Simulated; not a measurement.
Input

```yaml
crystal:
  lattice:
    - [0.0, 2.943777118, 2.943777118]
    - [2.943777118, 0.0, 2.943777118]
    - [2.943777118, 2.943777118, 0.0]
  atoms:
    - { symbol: Ge, position: [0.5, 0.5, 0.5] }
    - { symbol: Ge, position: [0.75, 0.75, 0.75] }
hamiltonian:
  xc: revpbe
  pseudopotentials:
    kind: paw
    paw:
      Ge: "pseudopotentials/Ge.paw"
basis:
  ecutwfc: 420
  fft_grid_basis: typed
kpoints:
  mp_grid: { grid: [9, 9, 9], shift: [0, 0, 0] }
magnetization:
  spin_polarized: false
scf:
  occupations: { method: fermi_dirac, width: 0.05 }
output:
  stress: true
```

Terminal output

```
Engine: dft, x86_64-unknown-linux-gnu
Pseudopotentials: kind: paw
Pseudopotential: Ge, paw, valence charge 14, recommended cutoff 420 eV (normal) 
Functional definition: revPBE
  parameter kappa = 1.245
  parameter beta = 0.06672455060314922
  exchange = pbe_x(kappa = kappa, mu = beta*pi^2/3)
  correlation = pbe_c(beta = beta)
Crystal: 2 atoms, lattice volume = 51.021 Å³
Basis set: ecut = 420 eV, 965 PW (Γ)
Bands: 18, of which v1, the nominal top of the filled ones, is band 14 counted from 1 (13 counted from 0)
Symmetry: 48 space group operations
Space group: Fd-3m (ITA 227), of the structure as read, at distance tolerance 3.7e-5 Å
k-points: 35 of 729
Non-local potential: Ge, projectors of the file, l = 0: 2, l = 1: 2, l = 2: 3, l = 3: 1
PAW form: soft (Blöchl's): semilocal exchange-correlation on the pseudo side does not see the compensation charge
PAW frozen core: Ge, regenerated for the run's functional, and the local potential with it (the file was generated under x = pbe(κ = 0.804, μ = 0.2195149727645171), c = pbe(β = 0.06672455060314922))
PAW one-centre angular grid: Ge, 590 points (default); XC on 64 Gauss nodes
Initial density: superposition of atomic densities (neutral atoms: chi_scale 0, normalization atom), corrected by the library's trained network
Initial wavefunctions: pseudopotential atomic-orbital guess
Functional: x = revpbe(κ = 1.245, μ = 0.2195149727645171), c = pbe(β = 0.06672455060314922)
SCF iter   1: F=—  HF=-8598.114696 eV  |F-HF|=—  |Δ(HF+E_count)|=         —  Δρ=1.62e-3  dr2=1.33e-3  ethr=1.77e-3  ⟨swp⟩=6.0  Hψ=3004  notcnv=0
SCF iter   2: F=—  HF=-8598.113752 eV  |F-HF|=—  |Δ(HF+E_count)|=   9.44e-4  Δρ=5.21e-4  dr2=2.50e-4  ethr=4.76e-6  ⟨swp⟩=2.0  Hψ=1345  notcnv=0
SCF iter   3: F=—  HF=-8598.113811 eV  |F-HF|=—  |Δ(HF+E_count)|=   5.93e-5  Δρ=1.49e-4  dr2=8.11e-6  ethr=8.93e-7  ⟨swp⟩=3.0  Hψ=1129  notcnv=0
SCF iter   4: F=—  HF=-8598.113825 eV  |F-HF|=—  |Δ(HF+E_count)|=   1.37e-5  Δρ=3.89e-5  dr2=5.52e-7  ethr=2.90e-8  ⟨swp⟩=2.0  Hψ=1120  notcnv=0
iter 5 did not close the SCF: its close was put off for the readings that it lacked (scf_convergence_deferred on its scf_iter line)
SCF iter   5: F=-8598.113831 eV  HF=-8598.113831 eV  |F-HF|=3.69e-8  |Δ(HF+E_count)|=   6.08e-6  Δρ=1.17e-5  dr2=2.76e-8  ethr=1.97e-9  ⟨swp⟩=3.0  Hψ=1185  notcnv=0
SCF iter   6: F=-8598.113831 eV  HF=-8598.113831 eV  |F-HF|=1.44e-10  |Δ(HF+E_count)|=   7.55e-8  Δρ=2.44e-6  dr2=1.02e-9  ethr=9.87e-11  ⟨swp⟩=2.1  Hψ=2033  notcnv=0
SCF 1 converged in 6 iterations: F = -8598.113831 eV  dr2 = 1.02e-9
SCF converged after 6 iterations
Free energy (F): -8598.113831 eV
Harris-Foulkes:  -8598.113831 eV  (|F-HF|=1.44e-10)
Internal energy: -8598.112147 eV  (E = F + TS)
E sigma→0 (E₀):  -8598.112989 eV
Entropy (-TS):   -0.001684 eV (-0.842 meV/atom)
Fermi energy:    7.069533 eV
--- Per-component energies (eV) ---
  E_band       = -332.504934
  E_kinetic    = 219.874696
  E_local      = -5109.450987  (includes V_loc(G=0)·N_el)
  E_nonlocal   = 834.800292
  E_hartree    = 2235.462603
  E_xc         = -149.882567
  E_vxc        = -127.096371  (∫ρ·V_xc dr)
  E_paw        = -4046.373838  (= ΣΔE_a)
  E_vpaw       = -621.560237  (= ΣTr[D̂ρ^β])
  E_aug_tail   = 0.000607  (compensation charges beyond the density's cutoff)
  E_ewald      = -2582.281858
  E_core_change = -0.261096  (= ΣΔE_core)
  E_smearing   = -0.001684  (= −TS)
  E_closure    = -0.000000  (closes the sum)
  Σ components = -8598.113831   (vs F -8598.113831, Δ=0.00e0)
--- Stress (GPa, compression-positive) ---
       -2.194387      -0.000000      -0.000000
       -0.000000      -2.194387      -0.000000
        0.000000      -0.000000      -2.194387
  P = ⅓ Tr σ = -2.1944 GPa (-21.944 kbar)
```

Timing: the revPBE equation of state behind this (2 atoms in its input) needed 2.1 s of wall time on one thread (processor not recorded). The program was a development build.
